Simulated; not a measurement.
# What DFT gives for LuSe3

```
CELL_PARAMETERS angstrom
4.02163 0.00000 0.00000
2.01081 -11.94876 0.00000
0.00000 0.00000 -4.02532
ATOMIC_POSITIONS crystal
Se 0.21162 0.40856 0.75000
Se 0.62018 0.59144 0.25000
Se 0.99251 0.85998 0.25000
Se 0.85249 0.14002 0.75000
Lu 0.08910 0.66180 0.75000
Lu 0.75090 0.33820 0.25000
Se 0.35113 0.14054 0.25000
Se 0.49167 0.85946 0.75000
```

Single point with r2SCAN, no spin polarisation. Cutoff 500 eV, PAW datasets, 7×7×7 Γ-centred k mesh, fermi-dirac filling (width 0.1 eV).

Where is the largest force?

The largest is on Se3 (and as large on other atoms): 0.36 eV/Å, components (-0.02, 0.36, 0.00). It makes 92° with the line to a nearest neighbour, Se8 at 2.84 Å.

What happens at the Fermi level?

It is a metal, with about 2.4 states/eV a cell as the mean within 0.25 eV of the Fermi level, mostly Se p (90 %).

Is the cell too large or too small?

The pressure is -6.1 GPa (compression positive), so with the atoms held at these fractions the cell would first shrink. The principal stresses -7.8, -7.7, -2.8 GPa differ, so its shape would change too.

How is the charge shared?

Bader charges in e: Lu +1.93, Se -1.27 to -0.33. In the mean Lu gives up most and Se takes most.

Describe some of the short contacts.

Se–Se at 2.84 Å: least valence density 0.28 e/Å³ and ELF 0.42 there. Se–Lu at 2.96 Å: least valence density 0.22 e/Å³ and ELF 0.15 there. Both are smooth PAW fields, read partly inside the augmentation spheres.

What is the formation energy?

-1.19 eV an atom against the elements' usual phases (free molecules for gases, crystals otherwise, with no correction for O₂ or N₂), so it is bound against them; other compounds may still compete. Relaxing would lower it.

Origin: a known structure type with other elements, at an estimated volume, so it need not be a known compound. Caveats: many states at the Fermi level without spin polarisation, so a magnetic state may lie lower.

Time and hardware: the run behind this (8 atoms in its input) took 9.4 min (wall time) on one thread (processor not recorded). The program was a development build.
